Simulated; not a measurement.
A strain series on CaS (rocksalt): epitaxial in the plane normal to [111]

CaS built on the rocksalt prototype, relaxed with r2SCAN in a plane-wave code, then strained (epitaxial in the plane normal to [111]; changes of length per length, axes as in the cell below) with the atoms relaxed again within the symmetry that is left. The symmetry is Fm-3m (No. 225, cubic); conventional cell a = 5.696 Å, 23.10 Å³ an atom. Ca is surrounded by 6 S at 2.85 Å; S is surrounded by 6 Ca at 2.85 Å. Calculated for a static, non-magnetic cell.

```
Ca S
1.0
     0.00000    2.84795    2.84795
     2.84795    0.00000    2.84795
     2.84795    2.84795    0.00000
Ca S
1 1
Direct
  0.00000 0.00000 0.00000
  0.50000 0.50000 0.50000
```

Gaps are the least over each mesh (PBE 8×8×8, r2SCAN 8×8×8, HSE06 6×6×6 when unstrained) and the special points, which keep their unstrained names; stress is the change from the unstrained cell, compression positive.

```
strain (%)  free normal strain (%)  gap, PBE (eV)  gap, r2SCAN (eV)  gap, HSE06 (eV)  edges, HSE06  in-plane stress, r2SCAN (GPa)  energy rise, r2SCAN (meV/atom)
     -3.16                   +2.14          2.147             2.577            3.179         Γ → X                          +4.25                            18.6
       0.0                    0.00          2.363             2.801            3.411         Γ → X                           0.00                             0.0
     +3.31                   -2.27          2.266             2.697            3.309         Γ → X                          -3.62                            18.1
```

Q: Estimate the row for a strain of -1.13 %.

A:
```
strain (%)  free normal strain (%)  gap, PBE (eV)  gap, r2SCAN (eV)  gap, HSE06 (eV)  edges, HSE06  in-plane stress, r2SCAN (GPa)  energy rise, r2SCAN (meV/atom)
     -1.13                   +0.79          2.294             2.729            3.336         Γ → X                          +1.40                             2.3
```

Between zero and the nearest strains the slope of the HSE06 gap against strain is +0.066 eV per percent for negative and -0.031 for positive strain; it falls either way, as happens when edge states split or other valleys take over.

The meshes of the hybrids are coarse, so their gaps aren't converged to the digits shown.

Wall-clock times with 2 atoms in the input: PBE single point (4 runs), 0.69 to 3.9 s each; r2SCAN single point (4 runs), 1.5 to 7.4 s each; HSE06 single point (4 runs), 17 s to 2.6 min each. They ran on 2 to 4 threads (processor not recorded). Launch command of the longest: `dft run input.yaml --threads 2 --pin off --max-ram 2211MiB --backend cpu --events-out ev --progress --plain --runs-dir out`. Each time covers all that its run computed. The program was a development build.
